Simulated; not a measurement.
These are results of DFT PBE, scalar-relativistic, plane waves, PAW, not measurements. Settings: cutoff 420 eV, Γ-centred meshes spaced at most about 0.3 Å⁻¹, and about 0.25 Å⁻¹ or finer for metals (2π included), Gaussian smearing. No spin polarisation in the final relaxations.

These are static total energies at zero pressure. All come from trial cells, and lower structures may exist.

**Question.** These unrelaxed guesses for Hf3Te2 are each relaxed within their symmetry. Order them by the energy at which they end, lowest first.
A.

```
Hf Te
1.0
     4.03764    0.00000    0.00000
     0.00000    4.03764    0.00000
     0.00000    0.00000    7.49754
Hf Te
3 2
Direct
  0.00000 0.00000 0.00000
  0.00000 0.50000 0.50000
  0.50000 0.00000 0.50000
  0.00000 0.00000 0.66607
  0.00000 0.00000 0.33393
```

B.

```
Hf Te
1.0
     4.80291    0.00000    0.00000
    -2.40145    4.15944    0.00000
     0.00000    0.00000    7.59325
Hf Te
3 2
Cartesian
  0.0000 2.7730 4.7837
  2.4015 1.3865 2.8095
  0.0000 0.0000 0.0000
  0.0000 2.7730 1.7844
  2.4015 1.3865 5.8088
```

C.

```
Hf Te
1.0
     3.96644    0.00000    0.00000
    -1.98322    3.43504    0.00000
     0.00000    0.00000    9.93894
Hf Te
3 2
Direct
  0.33333 0.66667 0.00000
  0.66667 0.33333 0.00000
  0.00000 0.00000 0.50000
  0.00000 0.00000 0.13654
  0.00000 0.00000 0.86346
```

D.

```
Hf Te
1.0
     5.04643    0.00000    0.00000
     0.00000    5.04643    0.00000
     0.00000    0.00000    5.04643
Hf Te
3 2
Direct
  0.50000 0.00000 0.00000
  0.00000 0.50000 0.00000
  0.00000 0.00000 0.50000
  0.50000 0.50000 0.50000
  0.00000 0.00000 0.00000
```

**Answer.** B (ends in P-3m1, 0 meV/atom), A (ends in P4/mmm, 0.37 eV/atom), C (ends in P6/mmm, 0.86 eV/atom), D (ends in Pm-3m, 0.92 eV/atom).

These runs have no spin–orbit coupling, which can matter for Hf and Te. A magnetic state wasn't ruled out in cells without spin, among them P6/mmm. Cells relaxed within their symmetry can be saddle points. Some structure types and database cells were kept out of the candidates from the start, so a known form may be missing.

Cost: 4 of the runs behind this (PBE cell relaxation; inputs of 5 atoms) took 98 s to 5.5 min of wall time each, on one thread of Arm Neoverse V1. Launch command: `dft run input.yaml --threads 1 --pin off --max-ram 2560MiB --backend cpu --events-out ev --progress --plain --runs-dir out`. The hosts were shared with other jobs. The program was a development build.
